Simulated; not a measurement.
Ribbons are cut from the relaxed SiC monolayer (P-6m2, bond 1.79 Å, gap on the mesh 2.54 eV); N counts dimer lines (armchair) or zigzag chains, and the edge energy is per length, the mean of both edges over the sheet.

These are results of DFT PBE, scalar-relativistic, plane waves, PAW, not measurements.

Cutoff 420 eV, Gaussian smearing of 0.05 eV, energies at zero smearing, symmetry of each start kept, collinear spin where a moment is listed.

| start | atoms | k mesh | edge energy (eV/Å) | period (Å) | gap on the mesh (eV) | size of the moment (μB per cell) |
| --- | --- | --- | --- | --- | --- | --- |
| zigzag, N = 4, edge spins started parallel | 8 | 1×1×17 | 0.768 | 3.127 | 0.05 | 2.00 |
| zigzag, N = 4 | 8 | 1×1×17 | 0.847 | 3.126 | 0 | - |
| armchair, N = 7 | 14 | 1×1×6 | 0.757 | 5.377 | 1.51 | - |

A dash: not computed, or not clear enough to read.

An odd mesh misses points on the zone edge, so a gap read on it can be too wide.

Gaps under about 0.2 eV rest on few k points and may close between them. Edges run without spin may have a lower magnetic state.

Cost: 3 runs of about 13 core-minutes in all, on Intel Xeon Platinum 8259CL (Skylake/Cascade Lake) (shared hosts).